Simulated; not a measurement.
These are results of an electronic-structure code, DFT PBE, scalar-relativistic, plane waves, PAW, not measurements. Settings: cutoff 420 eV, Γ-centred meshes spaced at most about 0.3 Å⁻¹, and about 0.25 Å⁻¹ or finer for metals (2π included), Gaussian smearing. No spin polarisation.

All energies are static (0 K, no zero-point motion).

Two relaxed structures of Si₃As:

A.

```yaml
crystal:
  lattice:
    - [3.50826, 0.00000, 0.00000]
    - [-1.75413, 3.03824, 0.00000]
    - [0.00000, 0.00000, 6.46415]
  atoms:
    - { symbol: Si, position: [0.00000, 0.00000, 0.50000] }
    - { symbol: Si, position: [0.66667, 0.33333, 0.73186] }
    - { symbol: Si, position: [0.66667, 0.33333, 0.26814] }
    - { symbol: As, position: [0.00000, 0.00000, 0.00000] }
```

B.

```yaml
crystal:
  lattice:
    - [-2.57842, 2.57842, 2.57842]
    - [2.57842, -2.57842, 2.57842]
    - [2.57842, 2.57842, -2.57842]
  atoms:
    - { symbol: Si, position: [0.00000, 0.50000, 0.50000] }
    - { symbol: Si, position: [0.50000, 0.00000, 0.50000] }
    - { symbol: Si, position: [0.50000, 0.50000, 0.00000] }
    - { symbol: As, position: [0.00000, 0.00000, 0.00000] }
```

Task: Which is lower in energy, and by how much?

Result: B is lower, by 97 meV/atom. A has space group P-6m2 (No. 187), 17.2 Å³/atom and no gap on its mesh; B has space group Im-3m (No. 229), 17.1 Å³/atom and no gap. Counting Si atoms around As (those within 1.25 times the shortest such distance or 1.15 times the sum of covalent radii; a plus sign parts nearer from farther groups), A has As 6+2 and B has As 6. A holds Si–Si nets (shortest 2.52 Å); in B the shortest Si–Si distance is 2.58 Å, near bonding range too. Even the lower one lies +0.28 eV/atom against the reference forms of the elements (uncorrected), so neither is stable at this level. In A, around Si on a site of symmetry -6m2 lie 6 Si at 2.52 Å and 2 As at 3.23 Å; Si on a site of symmetry 3m is surrounded by 3 Si at 2.52 Å, 3 As at 2.67 Å and 1 Si at 3.00 Å; around As lie 6 Si at 2.67 Å, 2 Si at 3.23 Å and 6 As at 3.51 Å. In B, around Si lie 2 As at 2.58 Å and 4 Si at 2.58 Å; As is surrounded by 6 Si at 2.58 Å. Both come from invented guesses.

In P-6m2, Im-3m an odd number of electrons in the primitive cell allows no gap without spin; a larger cell or a magnetic state could open one. Cells relaxed within their symmetry can be saddle points.
